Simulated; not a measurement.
All numbers below come from an electronic-structure code, DFT PBE, scalar-relativistic, plane waves, PAW. Cutoff 420 eV, Γ-centred meshes of about 0.25 Å⁻¹ or finer for metals and 0.3 Å⁻¹ for insulators (2π included), Gaussian smearing. No spin polarisation.

Relaxed structures of Cs₃Tl₃N₂, with energies over the first row. Coordination counts Cs or Tl atoms around N (for each partner element, those within 1.25 times its shortest distance or 1.15 times the sum of covalent radii, where it is the nearest in units of that sum or under 1.3).

```json
{"#": "1", "form": "R-3m", "sites": "Cs 9e; Tl 9d; N 6c", "V (Å³/atom)": "44.6", "coordination": "N 3", "ΔE (meV/atom)": "0"}
{"#": "2", "form": "Pmmm", "sites": "Cs 2t, 1e; Tl 1g, 1b, 1d; N 2q", "V (Å³/atom)": "55.9", "coordination": "N 2", "ΔE (meV/atom)": "31"}
```

A further structure, relaxed alike:

Space group P-62m (No. 189). a = 7.562 Å, b = 7.562 Å, c = 5.622 Å, α = 90.00°, β = 90.00°, γ = 120.00°
| atom | site | symmetry | x | y | z |
| --- | --- | --- | --- | --- | --- |
| Cs | 3g | m2m | 0.3308 | 0.0000 | 0.5000 |
| Tl | 3f | m2m | 0.6462 | 0.0000 | 0.0000 |
| N | 2c | -6.. | 0.3333 | 0.6667 | 0.0000 |

Question: Place it among the others.

Answer: It is the highest, 267 meV/atom above row 1, with space group P-62m (No. 189) and 34.8 Å³/atom. Counting Cs or Tl atoms around N, this cell has N 9 and row 1 has N 3. Row 1 holds N–N pairs as short as in free N₂ molecules (shortest 1.13 Å); in this cell the shortest N–N distance is 4.37 Å. Around Cs lie 6 Tl at 3.69–3.82 Å, 4 N at 3.78 Å and 6 Cs at 4.33–4.38 Å; around Tl lie 2 N at 2.45 Å and 6 Cs at 3.69–3.82 Å; around N lie 3 Tl at 2.45 Å and 6 Cs at 3.78 Å.

Even the lowest cell shown lies +0.20 eV/atom against the elements' standard structures at this level. Spin–orbit coupling, which can matter for Tl, is left out. A magnetic state wasn't ruled out in cells without spin, among them Pmmm. Row 1 has imaginary phonons (to 43i cm⁻¹ on its k mesh, which matters in a metal), so it may be a saddle point. Other cells relaxed within their symmetry can be saddle points. Some structure types and database cells were kept out of the candidates from the start, so a known form may be missing.

Wall times, where recorded: PBE cell relaxation (3 runs, 8 atoms), 3.4 to 6.1 min each on one thread; PBE phonon run, 9.6 min on 3 threads. They ran on Arm Neoverse V1. Launch command of the longest: `dft run input.yaml --threads 3 --pin off --max-ram 7680MiB --backend cpu --events-out ev --progress --plain --runs-dir out`. This isn't a like-for-like benchmark. The hosts were shared, and the program was a development build.
